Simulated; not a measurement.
CsCl built on the zincblende prototype was relaxed with 4 functionals in a PAW code, cell and atoms free, the symmetry of the start kept (meshes: PBE 6×6×6, r2SCAN 6×6×6, PBEsol 6×6×6, LDA 6×6×6). All values are calculated for a non-magnetic cell, which may be hypothetical.

The PBEsol result:
```
CELL_PARAMETERS angstrom
0.00000 3.82919 3.82919
3.82919 0.00000 3.82919
3.82919 3.82919 0.00000
ATOMIC_POSITIONS crystal
Cs 0.00000 0.00000 0.00000
Cl 0.25000 0.25000 0.25000
```

The symmetry is F-43m (No. 216, cubic); conventional cell a = 7.658 Å, 56.15 Å³ an atom. Around Cs lie 4 Cl at 3.32 Å; around Cl lie 4 Cs at 3.32 Å.

(1) What lattice does LDA give?

(2) What lattice does PBE give?

(3) Held at the r2SCAN cell, what mean stress do LDA and PBE find, and does its sign point to their own minimum?

Results:

(1) a = 7.502 Å; the volume differs by -6.0 % from PBEsol's. Cs is surrounded by 4 Cl at 3.25 Å; Cl is surrounded by 4 Cs at 3.25 Å.

(2) a = 7.820 Å; the volume differs by +6.5 % from PBEsol's. Cs has 4 Cl at 3.39 Å; Cl has 4 Cs at 3.39 Å.

(3) Yes. LDA -1.08 GPa, and its relaxed volume is -11.4 % from r2SCAN's; PBE +0.04 GPa, and its relaxed volume is +0.3 % from r2SCAN's. Compression counts positive, so a positive stress asks for a larger cell.

Wall-clock times with 2 atoms in the input: LDA single point, 1.9 s; PBE band structure, 3.5 s; PBE relaxation, 5.3 s; LDA relaxation, 5.4 s; PBEsol relaxation, 6.1 s; r2SCAN relaxation, 9.1 s. They ran on 2 threads of Arm Neoverse V1. This isn't a like-for-like benchmark. The hosts were shared, and the program was a development build.
